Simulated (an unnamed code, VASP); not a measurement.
## BeH2: VASP beside the unnamed code

```xyz
9
Lattice="-2.9978 2.9978 2.9978 2.9978 -2.9978 2.9978 2.9978 2.9978 -2.9978" Properties=species:S:1:pos:R:3 pbc="T T T"
Be    0.0000    2.9978    0.0000
Be    0.0000    0.0000    2.9978
Be    2.9978    0.0000    0.0000
H     1.4989    0.0000    2.9978
H     1.4989    2.9978    0.0000
H     2.9978    0.0000    1.4989
H     0.0000    2.9978    1.4989
H     2.9978    1.4989    0.0000
H     0.0000    1.4989    2.9978
```

Alike in both runs: task relaxation of cell and atoms; functional PBE; k mesh 10 × 10 × 10; occupations gaussian, width 0.1 eV; no spin polarisation.

```csv
,VASP,unnamed code
version,VASP 6.6.1,unnamed code
potentials or method,"VASP PAW PBE potentials, release 64 (Be, H)","scalar-relativistic, plane waves, PAW"
plane-wave cutoff (eV),600,420
valence electrons in the cell,12,12
```

The unnamed code gave:

| Property | Result |
| --- | --- |
| gap on the k mesh at the Fermi level, each at its own relaxed structure (eV) | none |
| relaxed volume (Å³/atom) | 11.90 |
| relaxed cell length with the largest relative difference (Å) | 5.182 |

Problem. Which values does VASP return?

Solution. gap on the k mesh at the Fermi level, each at its own relaxed structure (eV): none; relaxed volume (Å³/atom): 11.95; relaxed cell length with the largest relative difference (Å): 5.189.

A gap of «none» marks a metal or a gap that the smearing closes.

Time and hardware:

- unnamed code: 17 s of wall time on 1 thread of an Arm Neoverse V2, started by `dft run input.yaml --threads 1 --pin off --max-ram 2048MiB --backend cpu --events-out ev --progress --plain --runs-dir out`.

Each run was timed once on a host shared with other jobs, which can slow it. The unnamed code's time covers its whole relaxation, of 4 steps. The unnamed code was a development build. These times show the scale of the cost.
